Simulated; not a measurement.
Two states of TiPdS2

```yaml
crystal:
  lattice:
    - [4.36188, 0.00000, 0.00000]
    - [0.00788, -3.87526, 0.00000]
    - [0.00000, 0.00000, 19.10265]
  atoms:
    - { symbol: Ti, position: [0.78864, 0.25874, 0.36594] }
    - { symbol: Ti, position: [0.24445, 0.76385, 0.08092] }
    - { symbol: Pd, position: [0.24363, 0.78060, 0.25757] }
    - { symbol: Pd, position: [0.73738, 0.27949, 0.17472] }
    - { symbol: S, position: [0.76996, 0.74902, 0.24886] }
    - { symbol: S, position: [0.23377, 0.22842, 0.21532] }
    - { symbol: S, position: [0.25513, 0.74609, 0.38566] }
    - { symbol: S, position: [0.73821, 0.27363, 0.07211] }
```

The numbers come from plane-wave PAW DFT: r2SCAN, 500 eV, 4×5×1 (shifted by 0.5, 0, 0 steps) k points, fermi-dirac occupations (width 0.1 eV). Nothing was relaxed.

State A: Ti1 up, Ti2 up (collinear spin). State B: Ti1 up, Ti2 down (collinear spin).

**Question.** Compare the two self-consistent states.

**Answer.** State A is lower by 3.2 meV an atom at zero smearing; in free energy at this smearing B lies +2.3 meV an atom from A. So small a gap isn't resolved on this mesh where a state is a metal.

| state | free energy (meV/atom) | largest moment in a small sphere (μB) | net moment (μB/cell) | gap on mesh (eV) | pressure (GPa) | largest force (eV/Å) |
| --- | --- | --- | --- | --- | --- | --- |
| A | 0.0 | 1.67 | 3.54 | metal | 8.5 | 8.71 |
| B | 2.3 | 1.66 | 0.01 | metal | 8.5 | 8.70 |

Origin: a slab in vacuum, so it need not be a known compound. Caveats: the exchange-correlation potential is rough where the density is thin; the k mesh is coarse if the cell is a metal; atoms or cell far from equilibrium; stress is the mean over slab and vacuum.

Run times: of two timed runs behind this (inputs of 8 atoms), the shorter took 95 s of wall time and the longer 2.9 min, on one thread (processor not recorded). The program was a development build.
